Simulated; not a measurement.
# NiCl2, rutile type: two electronic states of one cell

Aim: solve NiCl2, rutile type (a borrowed structure type, volume estimated) from each of its saved states, at one geometry and mesh, and see which is lowest and how they differ.

All numbers below are computed with an electronic-structure code (DFT, PBE, with U_eff = 2.14 eV on Ni d, plane waves, PAW).

**1. Geometry**

Symmetry: P4_2/mnm, No. 136, tetragonal system. The conventional cell has a = 5.549 Å, b = 5.549 Å, c = 3.648 Å, α = 90.00°, β = 90.00°, γ = 90.00°. Around Ni (site symmetry mmm) lie 6 Cl at 2.39 Å. Around Cl (site symmetry m2m) lie 3 Ni at 2.39 Å.

Coordinates:

```cif
data_structure
_symmetry_space_group_name_H-M 'P 1'
_symmetry_Int_Tables_number 1
_cell_length_a 5.5491
_cell_length_b 5.5491
_cell_length_c 3.6477
_cell_angle_alpha 90.000
_cell_angle_beta 90.000
_cell_angle_gamma 90.000
_cell_volume 112.32
loop_
_atom_site_label
_atom_site_type_symbol
_atom_site_fract_x
_atom_site_fract_y
_atom_site_fract_z
_atom_site_occupancy
Ni1 Ni 0.00000 0.00000 0.00000 1
Ni2 Ni 0.50000 0.50000 0.50000 1
Cl1 Cl 0.30400 0.30400 0.00000 1
Cl2 Cl 0.69600 0.69600 0.00000 1
Cl3 Cl 0.80400 0.19600 0.50000 1
Cl4 Cl 0.19600 0.80400 0.50000 1
```

The states: A, Ni1 up, Ni2 up (collinear spin); B, Ni1 down, Ni2 up (collinear spin). Each run reads its own saved solution as saved_state.

**2. State A: the run**

Contents of input.yaml:

```yaml
crystal:
  lattice:
    - [5.54907928, 0.0, 0.0]
    - [0.0, 5.54907928, 0.0]
    - [0.0, 0.0, 3.64769657]
  atoms:
    - { symbol: Ni, position: [0.0, 0.0, 0.0], spin: 2.0 }
    - { symbol: Ni, position: [0.5, 0.5, 0.5], spin: 2.0 }
    - { symbol: Cl, position: [0.304, 0.304, 0.0] }
    - { symbol: Cl, position: [0.696, 0.696, 0.0] }
    - { symbol: Cl, position: [0.804, 0.196, 0.5] }
    - { symbol: Cl, position: [0.196, 0.804, 0.5] }
kpoints:
  mp_grid: { grid: [4, 4, 7], shift: [0, 0, 0] }
magnetization:
  spin_polarized: true
scf:
  occupations: { method: fermi_dirac, width: 0.0804 }
  lower_state_search: "off"
  max_iter: 200
hamiltonian:
  pseudopotentials: { kind: paw }
  xc: pbe
  hubbard:
    projectors: all-electron-ortho-atomic
    sites: [{ species: Ni, l: d, u_eff: 2.14 }]
basis:
  ecutwfc: 420
  fft_grid_basis: typed
output:
  forces: true
  stress: true
  eigenvalues: true
  bader: true
  populations: true
  elf: true
  write_potential: true
  volumetric_format: npy
  dos:
    e_range: [-12, 8]
    de: 0.05
    projected: { site_lists: { Cl: [Cl], Ni: [Ni] } }
checkpoint:
  read: saved_state
```

Output (excerpt; [...] marks lines left out):

```text
Warning: checkpoint.read: basis.xc_grid differs: saved 1, current 2 (points along each axis for each point of the dense box; where the key is left out runs that use forces, runs that use the stress, dielectric runs by a finite field, finite-displacement phonons, runs of [...]
Warning: RAYON_NUM_THREADS=1 ignored (pool sized by the plan → 1); use --threads N
Ni: projections on atomic orbitals take those of the free atom [Ne] 3s2 3p6 3d8 4s2, of charge +0.00 (hamiltonian.pseudopotentials.projection_atoms); the dataset's partial waves leave at most 1.6e-6 of an orbital's norm unspanned inside its sphere
Cl: projections on atomic orbitals take those of the free atom [Ne] 3s2 3p5, of charge +0.00 (hamiltonian.pseudopotentials.projection_atoms); the dataset's partial waves leave at most 2.1e-7 of an orbital's norm unspanned inside its sphere
[...]
Pseudopotentials: kind: paw
Pseudopotential: Ni, paw, valence charge 18, recommended cutoff 420 eV (normal), Ni.paw
Pseudopotential: Cl, paw, valence charge 7, recommended cutoff 420 eV (normal), Cl.paw
Functional definition: PBE
[...]
Crystal: 6 atoms, lattice volume = 112.321 Å³
Basis set: ecut = 420 eV, 2193 PW (Γ), exchange–correlation on 80×80×50 points (8 copies of the dense FFT grid, shifted against one another)
Bands: 41, of which v1, the nominal top of the filled ones, is band 32 counted from 1 (31 counted from 0)
Symmetry: 16 space group operations
Space group: P42/mnm (ITA 136), of the structure as read, at distance tolerance 4.8e-5 Å
[...]
Per-site moments (μB) at R_I (Å): [(1.5798674854056236, 0.984086930328025), (1.579867485405624, 0.9840869303280253), (0.16743981958360582, 0.984086930328025), (0.16743981958360565, 0.9840869303280252), (0.16743981958360593, 0.9840869303280253), (0.16743981958360607, 0.9840869303280253)]
Free energy (F): -15999.540635 eV
[...]
E sigma→0 (E₀):  -15999.540213 eV
Entropy (-TS):   -0.000845 eV (-0.141 meV/atom)
Fermi energy:    6.423831 eV
[...]
--- Forces (eV/Å), atoms counted from 1 ---
  atom   1  Ni     0.00000000    -0.00000000     0.00000000
  atom   2  Ni     0.00000000     0.00000000     0.00000000
  atom   3  Cl    -0.01888098    -0.01888098     0.00000000
  atom   4  Cl     0.01888098     0.01888098     0.00000000
  atom   5  Cl    -0.01888098     0.01888098     0.00000000
  atom   6  Cl     0.01888098    -0.01888098     0.00000000
[...]
--- Stress (GPa, compression-positive) ---
        4.175345       0.000000       0.000000
        0.000000       4.175345       0.000000
        0.000000       0.000000       2.192141
  P = ⅓ Tr σ = 3.5143 GPa (35.143 kbar)
--- Band table (eV; the first three rows and the last of 48) ---
[...]
Occupation matrices written to <dir>
--- Löwdin populations: 6 sites ---
  site symbol       q [e]    m [muB]
     0     Ni     16.9800     1.5290
     1     Ni     16.9800     1.5290
     2     Cl      7.4313     0.2345
     3     Cl      7.4313     0.2345
     4     Cl      7.4313     0.2345
     5     Cl      7.4313     0.2345
  spilling = 0.004919 (of n_electrons = 64.000000)
--- Bader charges: 6 sites ---
  site symbol  charge [e]  shift [e]    m [muB]
     0     Ni      1.0542     0.0007     1.5886
     1     Ni      1.0542     0.0007     1.5886
     2     Cl     -0.5271     0.0003     0.2053
     3     Cl     -0.5271     0.0003     0.2053
     4     Cl     -0.5271     0.0003     0.2053
     5     Cl     -0.5271     0.0003     0.2053
  estimated error of the sums over rays = 5.1e-4 e
```

Run time: 41 s. Hardware: 1 thread of an x86-64 CPU, shared host; peak memory 0.61 GiB.

**3. What state A looks like**

Counts of states in windows (eV from the Fermi level; tetrahedra), total and projected:

```
from    to  total    up  down  Cl p  Ni d
-7.0  -6.0   1.13  1.01  0.12  0.71  0.26
-6.0  -5.0   5.37  3.73  1.64  2.90  2.08
-5.0  -4.0   5.28  3.14  2.14  3.08  1.99
-4.0  -3.0  10.20  5.67  4.53  4.56  5.40
-3.0  -2.0   8.04  2.56  5.48  3.05  4.81
-2.0  -1.0   8.23  4.16  4.07  6.28  1.84
-1.0   0.0   1.78  1.75  0.03  1.39  0.37
 0.0   1.0   1.52  0.00  1.52  0.17  1.28
 1.0   2.0   2.48  0.00  2.48  0.70  1.71
 2.0   3.0   0.00  0.00  0.00  0.00  0.00
 3.0   4.0   0.00  0.00  0.00  0.00  0.00
```

On the mesh the valence top lies at -0.43 eV and the conduction bottom at 0.37 eV on this scale.

By element, from the tables in the log (a charge is positive for electrons lost): Löwdin charges also hold the electrons that the projection spills.

```
element  atoms  Bader charge (e)  Bader volume (Å³)  Löwdin charge (e)  Bader moment, size (μB)
     Ni      2             +1.05               10.4              +1.02                     1.59
     Cl      4             -0.53               22.9              -0.43                     0.21
```

Löwdin charges rest on a small set of atomic orbitals that misses 0.5 % of the electrons, so they need not add up to the cell's charge and can differ from Bader's even in sign.

Occupation eigenvalues of the Hubbard shells:

```
atom  shell  spin               eigenvalues
 Ni1      d    up  0.99 1.00 1.00 1.00 1.00
 Ni1      d  down  0.23 0.23 0.99 0.99 0.99
 Ni2      d    up  0.99 1.00 1.00 1.00 1.00
 Ni2      d  down  0.23 0.23 0.99 0.99 0.99
```

The main site moments: Ni1 up, Ni2 up.

**4. Run from state B**

Edit input.yaml of step 2 so:

```diff
@@ -12,4 +12,19 @@
     - { symbol: Cl, position: [0.196, 0.804, 0.5] }
+  symmetry: { detect: false, time_reversal: true }
 kpoints:
   mp_grid: { grid: [4, 4, 7], shift: [0, 0, 0] }
+  band_path:
+    path:
+      - [0.0, 0.0, 0.0]
+      - [0.0, 0.5, 0.0]
+      - [0.5, 0.5, 0.0]
+      - [0.0, 0.0, 0.0]
+      - [0.0, 0.0, 0.5]
+      - [0.0, 0.5, 0.5]
+      - [0.5, 0.5, 0.5]
+      - [0.0, 0.0, 0.5]
+      - [0.0, 0.5, 0.0]
+      - [0.0, 0.5, 0.5]
+      - [0.5, 0.5, 0.0]
+    npoints: 6
 magnetization:
```

Output (excerpt; [...] marks lines left out):

```text
Warning: checkpoint.read: basis.xc_grid differs: saved 1, current 2 (points along each axis for each point of the dense box; where the key is left out runs that use forces, runs that use the stress, dielectric runs by a finite field, finite-displacement phonons, runs of [...]
Warning: RAYON_NUM_THREADS=1 ignored (pool sized by the plan → 1); use --threads N
Ni: projections on atomic orbitals take those of the free atom [Ne] 3s2 3p6 3d8 4s2, of charge +0.00 (hamiltonian.pseudopotentials.projection_atoms); the dataset's partial waves leave at most 1.6e-6 of an orbital's norm unspanned inside its sphere
Cl: projections on atomic orbitals take those of the free atom [Ne] 3s2 3p5, of charge +0.00 (hamiltonian.pseudopotentials.projection_atoms); the dataset's partial waves leave at most 2.1e-7 of an orbital's norm unspanned inside its sphere
[...]
[... 4 set-up lines as earlier in the session ...]
[...]
Crystal: 6 atoms, lattice volume = 112.321 Å³
[...]
WARN: the starting moments were not kept: 1 of 2 ended reversed and 1 kept their direction, counting a site from 0.1 of the cell's largest site moment. The largest reversed, site 0 (counted from 0, in the order of the report's site_moments_mub), started with +2.0 μB and closes at -1.5e0 [...]
  atom   2  Ni     0.00000001    -0.00000001     0.00000001
  atom   3  Cl    -0.01494709    -0.01494803    -0.00002738
  atom   4  Cl     0.01494709     0.01494803     0.00002738
  atom   5  Cl    -0.01495259     0.01494758    -0.00001493
  atom   6  Cl     0.01495259    -0.01494758     0.00001493
[...]
--- Stress (GPa, compression-positive) ---
        3.509269      -0.000035       0.000002
        0.000025       3.509266       0.000048
       -0.000039      -0.000011       0.832977
  P = ⅓ Tr σ = 2.6172 GPa (26.172 kbar)
--- Band table (eV; the first three rows and the last of 116) ---
[...]
Occupation matrices written to <dir>
--- Löwdin populations: 6 sites ---
  site symbol       q [e]    m [muB]
     0     Ni     17.0160    -1.4457
     1     Ni     17.0160     1.4457
     2     Cl      7.4139     0.0747
     3     Cl      7.4139     0.0747
     4     Cl      7.4139    -0.0747
     5     Cl      7.4139    -0.0747
  spilling = 0.004884 (of n_electrons = 64.000000)
--- Bader charges: 6 sites ---
  site symbol  charge [e]  shift [e]    m [muB]
     0     Ni      1.0245     0.0008    -1.4825
     1     Ni      1.0245     0.0008     1.4825
     2     Cl     -0.5123     0.0004     0.0595
     3     Cl     -0.5122     0.0004     0.0595
     4     Cl     -0.5123     0.0004    -0.0595
     5     Cl     -0.5122     0.0004    -0.0595
  estimated error of the sums over rays = 4.6e-4 e
```

Run time: 90 s. Hardware: 1 thread of an x86-64 CPU, shared host; peak memory 0.95 GiB.

**5. What state B looks like**

States per cell by energy window, from dos.tsv and pdos.tsv (tetrahedra; eV from the Fermi level):

```
from    to  total    up  down  Cl p  Ni d
-7.0  -6.0   1.19  0.59  0.59  0.80  0.21
-6.0  -5.0   5.45  2.73  2.73  3.02  2.06
-5.0  -4.0   5.53  2.76  2.76  3.40  1.92
-4.0  -3.0  10.13  5.07  5.07  4.66  5.26
-3.0  -2.0   6.97  3.49  3.49  2.64  4.19
-2.0  -1.0   9.97  4.98  4.98  6.79  3.03
-1.0   0.0   0.75  0.38  0.38  0.57  0.17
 0.0   1.0   0.40  0.20  0.20  0.06  0.32
 1.0   2.0   3.60  1.80  1.80  0.90  2.59
 2.0   3.0   0.00  0.00  0.00  0.00  0.00
 3.0   4.0   0.00  0.00  0.00  0.00  0.00
```

On the mesh the valence top lies at -0.73 eV and the conduction bottom at 0.64 eV on this scale.

By element, from the tables in the log (a charge is positive for electrons lost): Löwdin charges also hold the electrons that the projection spills.

```
element  atoms  Bader charge (e)  Bader volume (Å³)  Löwdin charge (e)  Bader moment, size (μB)
     Ni      2             +1.02               10.5              +0.98                     1.48
     Cl      4             -0.51               22.8              -0.41                     0.06
```

The Löwdin projection spills 0.5 % of the electrons and depends on the orbitals chosen; where it disagrees with Bader's partition, neither is an observable.

Eigenvalues of the corrected shells' occupation matrices:

```
atom  shell  spin               eigenvalues
 Ni1      d    up  0.26 0.26 0.99 0.99 0.99
 Ni1      d  down  0.99 0.99 0.99 0.99 1.00
 Ni2      d    up  0.99 0.99 0.99 0.99 1.00
 Ni2      d  down  0.26 0.26 0.99 0.99 0.99
```

The main site moments: Ni1 down, Ni2 up.

**6. The states side by side**

```
state  free energy (meV/atom)  largest site moment (μB)  size of the net moment (μB/cell)  gap (eV)  pressure (GPa)  largest force (eV/Å)  SCF cycles
    A                    35.0                      1.58                              4.00      0.80             3.5                  0.03          12
    B                     0.0                      1.49                              0.00      1.38             2.6                  0.02          14
```

**Reading.** State B wins by 35.0 meV per atom over A. Gaps that take in a band path and gaps read on the mesh alone aren't sampled alike. At the same volume their pressures differ by 0.9 GPa. Every run converged, so convergence alone does not show that a state is the lowest.

Limits of this run: gaps of Fe, Co and Ni magnets can come out low on these datasets.
